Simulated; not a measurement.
## Relaxing Rb3Ag

These are results of DFT r2SCAN, scalar-relativistic, plane waves, PAW, not measurements. Cutoff 500 eV, Γ-centred k mesh, Gaussian smearing, no spin polarisation in the final step.

The start puts Rb3Ag on the anti-BiF3 (D0_3) structure type (Fm-3m, No. 225), with Ag in place of Bi, Rb in place of F, at a guessed volume.

```yaml
crystal:
  lattice:
    - [0.00000, 4.95794, 4.95794]
    - [4.95794, 0.00000, 4.95794]
    - [4.95794, 4.95794, 0.00000]
  atoms:
    - { symbol: Rb, position: [0.50000, 0.50000, 0.50000] }
    - { symbol: Rb, position: [0.25000, 0.25000, 0.25000] }
    - { symbol: Rb, position: [0.75000, 0.75000, 0.75000] }
    - { symbol: Ag, position: [0.00000, 0.00000, 0.00000] }
```

Cell and atoms relax at zero pressure; the relaxation can't lower the symmetry of the start.

The zero of energy is the elements' standard structures at the same level; no fitted shifts are applied.

(1) What does it relax into?

(2) What are its volume, energy, density and gap?

## Answers

(1) It keeps Fm-3m (No. 225). The result has the BiF3 (D0_3) structure. Conventional cell: a = 9.460 Å. Rb on Wyckoff site b (1 atom of the primitive cell) is coordinated by 8 Rb at 4.10 Å and 6 Ag at 4.73 Å; around Rb on Wyckoff site c (2 atoms of the primitive cell) lie 4 Ag at 4.10 Å, 4 Rb at 4.10 Å and 6 Rb at 4.73 Å; Ag has 8 Rb at 4.10 Å and 6 Rb at 4.73 Å.

```
Rb Ag
1.0
     0.00000    4.72981    4.72981
     4.72981    0.00000    4.72981
     4.72981    4.72981    0.00000
Rb Ag
3 1
Direct
  0.50000 0.50000 0.50000
  0.25000 0.25000 0.25000
  0.75000 0.75000 0.75000
  0.00000 0.00000 0.00000
```

(2) The volume per atom is 52.91 Å³. The density is 2.86 g/cm³ and the energy over the elements is 0.19 eV/atom. The gap on the 8×8×8 mesh is 0 eV (a metal).

The final run used a 8×8×8 mesh on its 4-atom cell and 0.10 eV smearing. For metals, differences of a few meV/atom aren't resolved. Symmetry constrained the relaxation, so the result can be a saddle point. The steps took of the order of 3 core-minutes in all.